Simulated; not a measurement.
## Al3GaN4 (P3m1) at 3 levels of theory

One geometry, relaxed with PBE; plane waves with PAW potentials, scalar-relativistic. No spin polarisation. Gaps are the least over mesh and band path; pressure is positive in compression.

```xyz
8
Lattice="3.1513 0.0000 0.0000 -1.5756 2.7291 0.0000 0.0000 0.0000 10.1617" Properties=species:S:1:pos:R:3 pbc="T T T"
Al    1.5756    0.9097    0.0225
Al    1.5756    0.9097    5.0273
Al    0.0000    0.0000    2.5268
Ga    0.0000    0.0000    7.6151
N     1.5756    0.9097    1.9350
N     1.5756    0.9097    6.9390
N     0.0000    0.0000    4.4381
N     0.0000    0.0000    9.6027
```

```csv
level,cutoff (eV),k mesh,gap (eV),pressure (GPa)
PBE,420,12×12×4,3.17,0.0
r2SCAN,500,12×12×4,3.70,-5.0
LDA,420,12×12×4,3.19,-8.9
```

The structure comes from a generated guess; another structure or a mixture of phases may lie lower.

Timing: 4 of the runs behind this (inputs of 8 atoms) took 9.6 to 57 s of wall time each, on 4 threads of Arm Neoverse V2. The hosts were shared, so the times are rough. The program was a development build.
